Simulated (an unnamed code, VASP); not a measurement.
GaSb2: VASP beside the unnamed code

File INCAR:

```
ALGO = Normal ; EDIFF = 1E-7
ENCUT = 520 ; GGA = PE
ISIF = 2 ; ISMEAR = 1
LASPH = True ; LCHARG = True
LELF = True ; LREAL = False
LVHAR = True ; LWAVE = False
NBANDS = 18 ; NELM = 60
PREC = Accurate ; SIGMA = 0.209
```

KPOINTS

```
k-points
0
Gamma
  7 7 7
```

Contents of POSCAR:

```
GaSb2
1.0
    0.0000000000      3.2292410000      3.2292410000
    3.2292410000      0.0000000000      3.2292410000
    3.2292410000      3.2292410000      0.0000000000
Ga Sb
1 2
Direct
    0.0000000000      0.0000000000      0.0000000000
    0.2500000000      0.2500000000      0.2500000000
    0.7500000000      0.7500000000      0.7500000000
```

Input for the unnamed code:

```yaml
crystal:
  lattice:
    - [0.0, 3.229241, 3.229241]
    - [3.229241, 0.0, 3.229241]
    - [3.229241, 3.229241, 0.0]
  atoms:
    - { symbol: Ga, position: [0.0, 0.0, 0.0] }
    - { symbol: Sb, position: [0.25, 0.25, 0.25] }
    - { symbol: Sb, position: [0.75, 0.75, 0.75] }
  symmetry: { tolerance: 0.0003 }
kpoints:
  mp_grid: { grid: [7, 7, 7], shift: [0, 0, 0] }
  band_path:
    path:
      - [0.375, 0.375, 0.75]
      - [0.0, 0.0, 0.0]
      - [0.5, 0.5, 0.5]
      - [0.5, 0.25, 0.75]
      - [0.5, 0.0, 0.5]
    npoints: 13
magnetization:
  spin_polarized: false
scf:
  occupations: { method: cold, width: 0.209 }
  lower_state_search: "off"
  max_iter: 200
hamiltonian:
  pseudopotentials: { kind: paw }
  xc: pbe
basis:
  ecutwfc: 420
  fft_grid_basis: typed
output:
  forces: true
  stress: true
  eigenvalues: true
  bader: true
  populations: true
  elf: true
  write_potential: true
  volumetric_format: npy
  dos:
    e_range: [-12, 8]
    de: 0.05
    projected: { site_lists: { Ga: [Ga], Sb: [Sb] } }
checkpoint:
  read: saved_state
```

Alike in both runs: task single point; functional PBE; k mesh 7 × 7 × 7; no spin polarisation.

|  | VASP | unnamed code |
| --- | --- | --- |
| version | VASP 6.6.1 | unnamed code |
| potentials or method | VASP PAW PBE potentials, release 64 (Ga_d, Sb) | PAW plane waves |
| plane-wave cutoff (eV) | 520 | 420 |
| occupations | methfessel-paxton of order 1, width 0.209 eV | cold, width 0.209 eV |
| valence electrons in the cell | 23 | 43 |

|  | VASP | unnamed code | unnamed code less VASP |
| --- | --- | --- | --- |
| pressure (GPa) | 16.7 | 16.7 | -0.08 |

The two sets of potentials don't hold the same shells in valence.

Caveats: so large a pressure means that the cell lies far from this level's equilibrium, or that cutoff or potentials fall short (VASP). The runs have no spin-orbit coupling, so splittings on Sb are missing.
